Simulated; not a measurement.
## Structure relaxation of Zr2CrO3

These are results of DFT PBE, scalar-relativistic, plane waves, PAW, not measurements. Cutoff 420 eV, Γ-centred k mesh, Gaussian smearing, collinear spin, first started from parallel moments.

The start puts Zr2CrO3 on the sites of a reported LaAl3Pd2 cell (P6/mmm, No. 191), with Cr in place of La, Zr in place of Pd, O in place of Al, at a guessed volume.

```xyz
6
Lattice="4.6520 0.0000 0.0000 -2.3260 4.0288 0.0000 0.0000 0.0000 3.5697" Properties=species:S:1:pos:R:3 pbc="T T T"
Zr    0.0000    2.6859    0.0000
Zr    2.3260    1.3429    0.0000
Cr    0.0000    0.0000    0.0000
O     2.3260    0.0000    1.7849
O     1.1630    2.0144    1.7849
O    -1.1630    2.0144    1.7849
```

Cell and atoms relax at zero pressure; the relaxation can't lower the symmetry of the start. After a coarse first stage the cell is made exact in the group found at 0.06 Å.

The zero of energy is the elements' standard structures at the same level (O₂ as a molecule); no fitted shifts are applied.

Problem. Describe the relaxed structure.

Solution. It keeps P6/mmm (No. 191), but not the shape of the type it started on. Conventional cell: a = 5.637 Å, c = 2.991 Å. Around Zr lie 6 O at 2.21 Å; around Cr lie 2 Cr at 2.99 Å, 12 O at 3.19 Å and 6 Zr at 3.25 Å; O has 4 Zr at 2.21 Å.

```cif
data_structure
_symmetry_space_group_name_H-M 'P6/mmm'
_symmetry_Int_Tables_number 191
_cell_length_a 5.6369
_cell_length_b 5.6369
_cell_length_c 2.9911
_cell_angle_alpha 90.000
_cell_angle_beta 90.000
_cell_angle_gamma 120.000
_cell_volume 82.31
loop_
_atom_site_label
_atom_site_type_symbol
_atom_site_symmetry_multiplicity
_atom_site_Wyckoff_symbol
_atom_site_fract_x
_atom_site_fract_y
_atom_site_fract_z
_atom_site_occupancy
Zr1 Zr 2 c 0.33333 0.66667 0.00000 1
Cr1 Cr 1 a 0.00000 0.00000 0.00000 1
O1 O 3 g 0.50000 0.00000 0.50000 1
```

Problem. What are its volume, energy, gap and moment?

Solution. The volume per atom is 13.72 Å³ and the density is 5.70 g/cm³. The energy over the elements is -1.89 eV/atom, the gap on the 12×12×12 mesh is 0 eV (a metal) and the net moment per atom is 0.83 μB. The largest site moment is 4.18 μB.

The final run used a 12×12×12 mesh on its 6-atom cell and 0.10 eV smearing. The k mesh leaves about 4 meV/atom of noise in metals. A structure relaxed within its symmetry needn't be a true minimum. The steps took roughly 5 core-minutes in all.